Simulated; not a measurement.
LiCl (h-MgO type) at its r2SCAN geometry, run at 2 levels of theory. Spin-unpolarised throughout. Whether this structure exists isn't addressed.

The PBE0 input:
```yaml
crystal:
  lattice:
    - [4.1618736597, 0.0, 0.0]
    - [-2.0809368298, 3.6042883166, 0.0]
    - [0.0, 0.0, 5.2325457839]
  atoms:
    - { symbol: Li, position: [0.3333333333, 0.6666666667, 0.25] }
    - { symbol: Li, position: [0.6666666667, 0.3333333333, 0.75] }
    - { symbol: Cl, position: [0.6666666667, 0.3333333333, 0.25] }
    - { symbol: Cl, position: [0.3333333333, 0.6666666667, 0.75] }
kpoints:
  mp_grid: { grid: [6, 6, 4] }
  band_path:
    path:
      - [0.0, 0.0, 0.0]
      - [0.5, 0.0, 0.0]
      - [0.3333333333, 0.3333333333, 0.0]
      - [0.0, 0.0, 0.5]
      - [0.5, 0.0, 0.5]
      - [0.3333333333, 0.3333333333, 0.5]
    npoints: 1
hamiltonian:
  xc: pbe0
scf:
  occupations: { method: fixed }
  n_extra_bands: 5
output:
  forces: true
  stress: true
  eigenvalues: true
```

Main results, then, where recorded, the levels near the gap in eV from the Fermi energy (columns number the bands from 0), one row a point of the path (Γ, M, K, A, L, H):
```
Crystal: 4 atoms, lattice volume = 78.491 Å³
Symmetry: 24 space group operations
Space group: P63/mmc (ITA 194)
```
```
Basis set: ecut = 420 eV, 1535 PW (Γ)
k-points: 21 of 144
SCF 1 stopped early in 2 iterations: F = -2575.679453 eV  dr2 = 2.13e-5
SCF 2 stopped early in 6 iterations: F = -2577.874718 eV  dr2 = 1.57e-6
hybrid outer 1: dexx = +3.567e-3 eV, tail = 1.08e-5 eV
SCF 3 converged in 3 iterations: F = -2577.874764 eV  dr2 = 7.05e-9
hybrid outer 2: dexx = +6.364e-8 eV, tail = 1.70e-8 eV, Δε = 2.01e-3 eV
Free energy (F): -2577.874764 eV
Fermi energy:    -0.725013 eV
--- Stress (GPa, compression-positive) ---
        0.038876       0.000000       0.000000
        0.000000       0.038876       0.000000
        0.000000       0.000000       0.109533
  P = ⅓ Tr σ = 0.0624 GPa (0.624 kbar)
```
```tsv
band_6	band_7	band_8	band_9	band_10	band_11	band_12
-1.498	-0.651	-0.651	0.000	7.674	10.125	10.959
-2.023	-1.539	-1.069	-0.705	9.326	10.661	10.967
-1.621	-1.543	-1.543	-1.070	10.341	10.409	12.129
-1.083	-1.083	-1.083	-1.083	9.687	9.687	10.975
-1.436	-1.436	-0.528	-0.528	9.291	9.291	11.442
-2.027	-2.027	-0.236	-0.236	10.335	10.335	10.836
```

The PBE0 gap is direct at Γ: 7.67 eV.

Question: In the first input these blocks are replaced (the band path and keys that only write files left aside):
```yaml
hamiltonian:
  xc: r2scan0
```
What comes out?

Answer:
```
Basis set: ecut = 500 eV, 1981 PW (Γ)
k-points: 21 of 144
SCF 1 stopped early in 2 iterations: F = -2585.510353 eV  dr2 = 1.44e-3
SCF 2 stopped early in 6 iterations: F = -2585.200470 eV  dr2 = 3.55e-7
hybrid outer 1: dexx = +8.705e-4 eV, tail = 2.93e-6 eV
SCF 3 converged in 2 iterations: F = -2585.200509 eV  dr2 = 8.18e-9
hybrid outer 2: dexx = +2.395e-8 eV, tail = 2.54e-8 eV, Δε = 9.31e-4 eV
Free energy (F): -2585.200509 eV
Fermi energy:    -0.964905 eV
--- Stress (GPa, compression-positive) ---
       -0.290443       0.000000       0.000000
        0.000000      -0.290443       0.000000
        0.000000       0.000000      -0.252951
  P = ⅓ Tr σ = -0.2779 GPa (-2.779 kbar)
```
```tsv
band_6	band_7	band_8	band_9	band_10	band_11	band_12
-1.516	-0.666	-0.666	0.000	8.014	10.538	11.402
-2.043	-1.557	-1.079	-0.713	9.620	11.153	11.284
-1.637	-1.557	-1.557	-1.085	10.626	10.655	12.661
-1.099	-1.099	-1.099	-1.099	10.023	10.023	11.419
-1.452	-1.452	-0.540	-0.540	9.642	9.642	11.924
-2.055	-2.055	-0.245	-0.245	10.846	10.846	11.108
```
With r2SCAN0 the gap is 8.01 eV and direct, at Γ. The mean stress, -0.3 GPa, is small, and the program warns that its thresholds are loose for a hybrid's stress.

Totals of different functionals can't be compared.

The meshes of the hybrids are coarse, so their gaps aren't converged to the digits shown.

Wall-clock times with 4 atoms in the input: PBE band structure, 5.9 s; r2SCAN relaxation, 11 s; PBE relaxation, 27 s; r2SCAN0 single point, 1.7 min; PBE0 single point, 2 min. They ran on 2 threads (processor not recorded). The times give a sense of scale, and aren't a controlled comparison. The program was a development build.
